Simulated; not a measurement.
# Zn5CdSe6: relaxed-ion elastic tensor

Method: DFT PBE, scalar-relativistic, plane waves, PAW. Cutoff 420 eV, 6×6×4 k-points (Γ-centred), fixed occupations. No spin polarisation.

Relaxed structure:
```
Zn Cd Se
1.0
     7.10507    0.00000    0.00000
    -3.55253    6.15317    0.00000
     0.00000    0.00000    6.72738
Zn Cd Se
5 1 6
Direct
  0.66667 0.33333 0.00577
  0.33333 0.66667 0.00577
  0.33897 0.00000 0.50455
  0.00000 0.33897 0.50455
  0.66103 0.66103 0.50455
  0.00000 0.00000 0.00618
  0.00000 0.00000 0.40333
  0.66667 0.33333 0.37633
  0.33333 0.66667 0.37633
  0.35268 0.00000 0.87421
  0.00000 0.35268 0.87421
  0.64732 0.64732 0.87421
```

The structure comes from a generated guess, relaxed at this level; another structure or a mixture of phases may lie lower.

Q: Give the relaxed-ion elastic constants (GPa, Voigt order xx yy zz yz xz xy, on the Cartesian axes of the cell above).

A:
```
 87.7  41.1  31.4   0.0  -0.1   0.0
 41.1  87.7  31.4   0.0   0.1   0.0
 31.4  31.4 102.7   0.0   0.0   0.0
  0.0   0.0   0.0  20.4   0.0   0.1
 -0.1   0.1   0.0   0.0  20.4   0.0
  0.0   0.0   0.0   0.1   0.0  23.3
```

Q: Is the crystal stable against homogeneous strain?

A: Yes: the least eigenvalue of the tensor is 20.4 GPa.

Q: And the moduli of a polycrystal (Hill averages)?

A: B = 54 GPa, G = 24 GPa, E = 63 GPa, ν = 0.31.

Cost: the PBE elastic-constant run behind this (12 atoms in its input) took 19 min (wall time) on 4 threads of Intel Xeon 6975P-C (Granite Rapids), with a peak memory of 2.4 GiB. Command: `dft run input.yaml --threads 4 --pin off --max-ram 8192MiB --backend cpu --events-out ev --progress --plain --runs-dir out`. The host was shared, and the program was a development build.
